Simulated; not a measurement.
**Run, TiNiO$_{3}$**

The input, for the program (plane waves, PAW):

```yaml
crystal:
  lattice:
    - [2.327429, -4.470953, 0.0]
    - [0.0, 2.841267, -4.16336]
    - [5.458027, 0.0, 0.0]
  atoms:
    - { symbol: O, position: [0.823, 0.779, 0.735] }
    - { symbol: O, position: [0.486, 0.044, 0.735] }
    - { symbol: O, position: [0.221, 0.442, 0.735] }
    - { symbol: O, position: [0.177, 0.221, 0.265] }
    - { symbol: O, position: [0.514, 0.956, 0.265] }
    - { symbol: O, position: [0.779, 0.558, 0.265] }
    - { symbol: Ti, position: [0.707, 0.8535, 0.4395] }
    - { symbol: Ti, position: [0.293, 0.1465, 0.5605] }
    - { symbol: Ni, position: [0.2902, 0.6451, 0.0647] }
    - { symbol: Ni, position: [0.7098, 0.3549, 0.9353] }
  symmetry: { tolerance: 0.0003 }
kpoints:
  mp_grid: { grid: [6, 6, 6], shift: [0, 0, 0] }
  band_path:
    path:
      - [0.0, 0.0, 0.0]
      - [0.0, 0.0, 0.5]
      - [-0.26713355, 0.53426709, 0.5]
      - [-0.26713355, 0.73286645, 0.23286645]
      - [-0.5, 0.5, 0.0]
      - [0.0, 0.0, 0.0]
      - [-0.36643323, 0.73286645, 0.0]
      - [-0.26713355, 0.63356677, 0.36643323]
      - [0.0, 0.5, 0.5]
      - [0.0, 0.0, 0.0]
    npoints: 6
magnetization:
  spin_polarized: false
scf:
  occupations: { method: fermi_dirac }
  lower_state_search: "off"
  max_iter: 200
hamiltonian:
  pseudopotentials: { kind: paw }
  xc: r2scan
basis:
  ecutwfc: 500
  fft_grid_basis: typed
output:
  forces: true
  stress: true
  eigenvalues: true
  bader: true
  populations: true
  elf: true
  write_potential: true
  volumetric_format: npy
  dos:
    e_range: [-12, 8]
    de: 0.05
    projected: { site_lists: { Ni: [Ni], O: [O], Ti: [Ti] } }
checkpoint:
  read: saved_state
```

The saved state is an earlier solution for the same cell, perhaps on another mesh. 

Parts of the output:

```
SCF iter   1: F=-20116.8342 eV  Δρ=2.62e-3  dr2=1.74e-3  dr2_τ=1.15e-3
SCF iter   2: F=-20116.8352 eV  Δρ=4.70e-4  dr2=1.69e-4  dr2_τ=4.24e-5
SCF iter   3: F=-20116.8352 eV  Δρ=3.26e-4  dr2=7.06e-5  dr2_τ=2.59e-6
SCF iter   4: F=-20116.8353 eV  Δρ=1.25e-4  dr2=1.70e-5  dr2_τ=5.65e-7
SCF iter   5: F=-20116.8353 eV  Δρ=1.62e-4  dr2=2.04e-5  dr2_τ=1.15e-7
SCF iter   6: F=-20116.8353 eV  Δρ=7.21e-5  dr2=4.03e-6  dr2_τ=4.50e-8
SCF iter   7: F=-20116.8353 eV  Δρ=2.05e-5  dr2=2.63e-7  dr2_τ=1.42e-8
SCF iter   8: F=-20116.8353 eV  Δρ=4.20e-6  dr2=7.97e-9  dr2_τ=1.96e-9
Free energy (F): -20116.8353 eV
Harris-Foulkes:  -20116.8353 eV  (|F-HF|=1.24e-9)
Internal energy: -20116.4723 eV  (E = F + TS)
E sigma→0 (E₀):  -20116.6538 eV
Entropy (-TS):   -0.3630 eV (-36.297 meV/atom)
Fermi energy:    11.1332 eV
--- Per-component energies (eV) ---
  E_band       = -1234.5827
  E_kinetic    = 2159.0489
  E_local      = -12143.0116  (includes V_loc(G=0)·N_el)
  E_nonlocal   = 1588.6933
  E_hartree    = 4962.4321
  E_xc         = -781.1901
  E_vxc        = -1127.5469  (∫ρ·V_xc dr)
  E_paw        = -6366.4675  (= ΣΔE_a)
  E_vpaw       = -1711.1040  (= ΣTr[D̂ρ^β])
  E_aug_tail   = 0.0064  (compensation charges beyond the density's cutoff)
  E_vtau       = 74.4706  (kinetic-family band-sum trace: ∫τ·v_τ [+ j·A + Jᵃ·Aᵃ] dr)
  E_ewald      = -9534.6851
  E_core_change = -1.2987  (= ΣΔE_core)
  E_smearing   = -0.3630  (= −TS)
--- Stress (GPa, compression-positive) ---
       -2.4257      -0.7263      -0.4956
       -0.7262      -1.4087      -0.2580
       -0.4956      -0.2580      -1.2067
  P = ⅓ Tr σ = -1.6804 GPa (-16.804 kbar)
--- Löwdin populations: 10 sites ---
  site symbol       q [e]
     0      O      6.7603
     1      O      6.7603
     2      O      6.7603
     3      O      6.7603
     4      O      6.7603
     5      O      6.7603
     6     Ti     10.6633
     7     Ti     10.6633
     8     Ni     16.8832
     9     Ni     16.8832
  spilling = 0.0036 (of n_electrons = 96.0000)
--- Bader charges: 10 sites ---
  site symbol  charge [e]  shift [e]
     0      O     -1.1686     0.0025
     1      O     -1.1686     0.0025
     2      O     -1.1686     0.0025
     3      O     -1.1686     0.0025
     4      O     -1.1686     0.0025
     5      O     -1.1686     0.0025
     6     Ti      2.2794     0.0044
     7     Ti      2.2794     0.0044
     8     Ni      1.2263     0.0032
     9     Ni      1.2263     0.0032
```

Origin: a known structure type with other elements, at an estimated volume, so it need not be a known compound. Caveats: no spin polarisation, so a magnetic state may lie lower.

Run time: the run behind this (10 atoms in its input) needed 2.1 min on one thread (processor not recorded). The program was a development build.
